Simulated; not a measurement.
The calculation used DFT PBE, scalar-relativistic, plane waves, PAW. All cells share a 420 eV cutoff and Γ-centred k meshes spaced about 0.3 Å⁻¹ or finer (0.25 for metals, 2π included). No spin polarisation in the final relaxations.

All energies are static (0 K, no zero-point motion). All come from trial cells, and lower structures may exist.

Question: Order these relaxed structures of Ga₃SbSe₄ by energy, lowest first, with the energy over the lowest of them.
A.

```
CELL_PARAMETERS angstrom
4.05601 0.00000 0.00000
0.00000 4.05601 0.00000
0.00000 0.00000 11.35910
ATOMIC_POSITIONS crystal
Ga 0.50000 0.50000 0.74014
Ga 0.00000 0.00000 0.50000
Ga 0.50000 0.50000 0.25986
Sb 0.00000 0.00000 0.00000
Se 0.00000 0.00000 0.25118
Se 0.50000 0.50000 0.00000
Se 0.00000 0.00000 0.74882
Se 0.50000 0.50000 0.50000
```

B.

```
CELL_PARAMETERS angstrom
3.93723 0.00000 0.00000
-1.96861 3.40974 0.00000
0.00000 0.00000 16.88780
ATOMIC_POSITIONS crystal
Ga 0.33333 0.66667 0.60173
Ga 0.33333 0.66667 0.45495
Ga 0.66667 0.33333 0.20315
Sb 0.00000 0.00000 0.99201
Se 0.33333 0.66667 0.10998
Se 0.66667 0.33333 0.89832
Se 0.00000 0.00000 0.66755
Se 0.00000 0.00000 0.38832
```

Answer: B (0 meV/atom), A (120 meV/atom). Forms: B P3m1; A Ga and Sb ordered on rock salt sites, P4/mmm. Counting Se atoms around Ga and Sb (those within 1.25 times the shortest such distance or 1.15 times the sum of covalent radii, 1.27 where that leaves under three; a plus sign parts nearer from farther groups): B has Ga 3, Sb 3+3; A has Ga 6, Sb 6.

Weakly bound directions are ill-defined at this level, which has no dispersion term (P3m1), and this can change margins and order among such cells. Spin–orbit coupling, which can matter for Sb, is left out. With atoms moved at random, P3m1 came back. Without a clear test, and held by symmetry: P4/mmm. Some types were kept out of the candidates beforehand, so the set may lack a known form.

Time and hardware: 4 of the runs behind this (PBE cell relaxation; inputs of 8 atoms) took 24 s to 22 min of wall time each, on one thread of Arm Neoverse V1. Launch command: `dft run input.yaml --threads 1 --pin off --max-ram 2560MiB --backend cpu --events-out ev --progress --plain --runs-dir out`. The hosts were shared, and the program was a development build.
